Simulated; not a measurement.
input.yaml

```yaml
crystal:
  lattice:
    - [2.6660728551, 0.0, 0.0]
    - [-1.3330364276, 2.3088868209, 0.0]
    - [0.0, 0.0, 8.7045301054]
  atoms:
    - { symbol: Cu, position: [1.0, 1.0, 0.0] }
    - { symbol: Cu, position: [1.0, 0.0, 0.5] }
    - { symbol: Cu, position: [0.3333333333, 0.6666666667, 0.25] }
    - { symbol: Cu, position: [0.6666666667, 0.3333333333, 0.75] }
hamiltonian:
  xc: rpbe
  pseudopotentials:
    kind: paw
    paw:
      Cu: "pseudopotentials/Cu.paw"
basis:
  ecutwfc: 420
  fft_grid_basis: typed
kpoints:
  mp_grid: { grid: [16, 16, 5], shift: [0, 0, 0] }
magnetization:
  spin_polarized: false
scf:
  occupations: { method: fermi_dirac, width: 0.1 }
  lower_state_search: "off"
output:
  stress: true
```

and its output:

```
Engine: dft, aarch64-unknown-linux-gnu
Pseudopotentials: kind: paw
Pseudopotential: Cu, paw, valence charge 19, recommended cutoff 420 eV (normal) 
Functional definition: RPBE
  parameter kappa = 0.804
  parameter beta = 0.06672455060314922
  exchange = rpbe_x(kappa = kappa, mu = beta*pi^2/3)
  correlation = pbe_c(beta = beta)
Crystal: 4 atoms, lattice volume = 53.582 Å³
Basis set: ecut = 420 eV, 1079 PW (Γ)
Bands: 43, of which v1, the nominal top of the filled ones, is band 38 counted from 1 (37 counted from 0)
Symmetry: 24 space group operations
Space group: P63/mmc (ITA 194), of the structure as read, at distance tolerance 3.8e-5 Å
k-points: 90 of 1280
Non-local potential: Cu, projectors of the file, l = 0: 3, l = 1: 2, l = 2: 3, l = 3: 1
PAW form: soft (Blöchl's): semilocal exchange-correlation on the pseudo side does not see the compensation charge
PAW frozen core: Cu, regenerated for the run's functional, and the local potential with it (the file was generated under x = pbe(κ = 0.804, μ = 0.2195149727645171), c = pbe(β = 0.06672455060314922))
PAW one-centre angular grid: Cu, 590 points (default); XC on 64 Gauss nodes
Initial density: superposition of atomic densities (neutral atoms: chi_scale 0, normalization atom), corrected by the library's trained network
Initial wavefunctions: pseudopotential atomic-orbital guess
Functional: x = rpbe, c = pbe(β = 0.06672455060314922)
SCF iter   1: F=—  HF=-26521.370503 eV  |F-HF|=—  |Δ(HF+E_count)|=         —  Δρ=8.87e-3  dr2=2.13e-2  ethr=1.77e-3  ⟨swp⟩=4.8  Hψ=11438  notcnv=0
SCF iter   2: F=—  HF=-26521.366816 eV  |F-HF|=—  |Δ(HF+E_count)|=   3.69e-3  Δρ=1.01e-3  dr2=3.17e-4  ethr=2.81e-5  ⟨swp⟩=2.0  Hψ=6507  notcnv=0
SCF iter   3: F=—  HF=-26521.366769 eV  |F-HF|=—  |Δ(HF+E_count)|=   4.72e-5  Δρ=1.05e-3  dr2=3.63e-4  ethr=4.17e-7  ⟨swp⟩=2.0  Hψ=6051  notcnv=0
SCF iter   4: F=—  HF=-26521.366732 eV  |F-HF|=—  |Δ(HF+E_count)|=   3.66e-5  Δρ=1.16e-4  dr2=9.62e-6  ethr=4.17e-7  ⟨swp⟩=2.1  Hψ=5190  notcnv=0
SCF iter   5: F=—  HF=-26521.366741 eV  |F-HF|=—  |Δ(HF+E_count)|=   8.49e-6  Δρ=7.73e-5  dr2=4.62e-6  ethr=1.27e-8  ⟨swp⟩=2.0  Hψ=5893  notcnv=0
SCF iter   6: F=—  HF=-26521.366741 eV  |F-HF|=—  |Δ(HF+E_count)|=   2.57e-7  Δρ=5.43e-5  dr2=9.21e-7  ethr=6.08e-9  ⟨swp⟩=2.0  Hψ=5507  notcnv=0
SCF iter   7: F=-26521.366740 eV  HF=-26521.366740 eV  |F-HF|=5.71e-8  |Δ(HF+E_count)|=   2.06e-7  Δρ=6.98e-6  dr2=6.74e-8  ethr=1.32e-10  ⟨swp⟩=3.4  Hψ=16708  notcnv=0
SCF 1 converged in 7 iterations: F = -26521.366740 eV  dr2 = 6.74e-8
SCF converged after 7 iterations
Free energy (F): -26521.366740 eV
Harris-Foulkes:  -26521.366740 eV  (|F-HF|=5.71e-8)
Internal energy: -26521.320098 eV  (E = F + TS)
E sigma→0 (E₀):  -26521.343419 eV
Entropy (-TS):   -0.046642 eV (-11.661 meV/atom)
Fermi energy:    14.344984 eV
--- Per-component energies (eV) ---
  E_band       = -1597.192829
  E_kinetic    = 1193.327539
  E_local      = -17123.644736  (includes V_loc(G=0)·N_el)
  E_nonlocal   = 1565.787270
  E_hartree    = 7521.884628
  E_xc         = -354.226657
  E_vxc        = -456.035471  (∫ρ·V_xc dr)
  E_paw        = -6680.799286  (= ΣΔE_a)
  E_vpaw       = -1820.399615  (= ΣTr[D̂ρ^β])
  E_aug_tail   = 0.001104  (compensation charges beyond the density's cutoff)
  E_ewald      = -12643.480916
  E_core_change = -0.169045  (= ΣΔE_core)
  E_smearing   = -0.046642  (= −TS)
  E_closure    = -0.000000  (closes the sum)
  Σ components = -26521.366740   (vs F -26521.366740, Δ=0.00e0)
--- Stress (GPa, compression-positive) ---
       -7.815564      -0.000000       0.000000
       -0.000000      -7.815564       0.000000
        0.000000       0.000000      -7.755333
  P = ⅓ Tr σ = -7.7955 GPa (-77.955 kbar)
```

Timing: the RPBE equation of state behind this (4 atoms in its input) took 4.7 s of wall time on 2 threads of Arm Neoverse V1. The host was shared with other jobs. The program was a development build.
